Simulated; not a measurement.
# Structure relaxation of GeP3

Computed with DFT PBE, scalar-relativistic, plane waves, PAW. Cutoff 420 eV, Γ-centred k mesh, Gaussian smearing, no spin polarisation in the final step.

GeP3 was placed on the AlF3 structure type (R-3c, No. 167), with Ge in place of Al, P in place of F, at a guessed volume.

```yaml
crystal:
  lattice:
    - [2.94663, 1.70124, 4.95883]
    - [-2.94663, 1.70124, 4.95883]
    - [0.00000, -3.40247, 4.95883]
  atoms:
    - { symbol: Ge, position: [0.50000, 0.50000, 0.50000] }
    - { symbol: Ge, position: [0.00000, 0.00000, 0.00000] }
    - { symbol: P, position: [0.17750, 0.32250, 0.75000] }
    - { symbol: P, position: [0.75000, 0.17750, 0.32250] }
    - { symbol: P, position: [0.32250, 0.75000, 0.17750] }
    - { symbol: P, position: [0.82250, 0.67750, 0.25000] }
    - { symbol: P, position: [0.25000, 0.82250, 0.67750] }
    - { symbol: P, position: [0.67750, 0.25000, 0.82250] }
```

Cell and atoms relax at zero pressure; the relaxation can't lower the symmetry of the start. After a coarse first stage the cell is made exact in the group found at 0.06 Å.

Energies over the elements count from the elements' standard structures at the same level, with no empirical corrections.

Question: Which crystal results?

Answer: It keeps R-3c (No. 167), but not the shape of the type it started on. Conventional cell: a = 5.050 Å, c = 21.343 Å. Ge is coordinated by 6 P at 2.62 Å; around P lie 2 P at 2.22 Å and 2 Ge at 2.62 Å.

```xyz
8
Lattice="2.5250 1.4578 7.1145 -2.5250 1.4578 7.1145 0.0000 -2.9156 7.1145" Properties=species:S:1:pos:R:3 pbc="T T T"
Ge    0.0000    0.0000   10.6717
Ge    0.0000    0.0000    0.0000
P    -1.2452   -1.4578    8.8931
P     1.8851   -0.3495    8.8931
P    -0.6399    1.8073    8.8931
P     1.2452    1.4578   12.4504
P    -1.8851    0.3495   12.4504
P     0.6399   -1.8073   12.4504
```

Question: What are its volume, energy, density and gap?

Answer: The volume per atom is 19.64 Å³ and the density is 3.50 g/cm³. The energy over the elements is 0.30 eV/atom and the gap on the 9×9×9 mesh is 0 eV (a metal).

The final run used a 9×9×9 mesh on its 8-atom cell and 0.10 eV smearing. For metals, differences of a few meV/atom aren't resolved. Symmetry constrained the relaxation, so the result can be a saddle point. The steps took roughly 7 core-minutes in all.